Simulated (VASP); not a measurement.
LiSe2: equation of state with PBE

The system is LiSe2.

```
CELL_PARAMETERS angstrom
0.00000 3.04029 3.04029
3.04029 0.00000 3.04029
3.04029 3.04029 0.00000
ATOMIC_POSITIONS crystal
Li 0.50000 0.50000 0.50000
Se 0.75000 0.75000 0.75000
Se 0.25000 0.25000 0.25000
```

The cell was built by a generator and needn't be a form met in nature.

```json
{
  "Program": "VASP 6.6.1",
  "Task": "equation of state",
  "Functional": "PBE",
  "Potentials or basis": "VASP PAW PBE potentials, release 64 (Li_sv, Se)",
  "Cutoff": "520 eV",
  "k mesh": "8 × 8 × 8",
  "Occupations": "fermi-dirac, width 0.05 eV",
  "Spin": "no spin polarisation",
  "Further INCAR settings": "ALGO = Normal; EDIFF = 1e-07; NBANDS = 14"
}
```

```yaml
Equilibrium_volume: "19.86 Å³/atom (rough: see the caveat)"
Bulk_modulus: 49 GPa (rough)
```

Energy against volume, from the lowest point:
```
volume (Å³/atom)  energy (meV/atom)
          17.611              48.31
          17.986              32.29
          18.360              19.91
          18.735              10.80
          19.110               4.64
          19.484               1.13
          19.859               0.00
```

All runs of the series together: 2.9 min on 1 thread of AMD EPYC 7R43 64-Core Processor (Zen 3) (shared host).

Caveat: the cutoff is under 1.25 times the usual one of these potentials, so pressure, stress and relaxed cells hold a basis-set (Pulay) error; the minimum lies near or beyond the end of the volumes run.
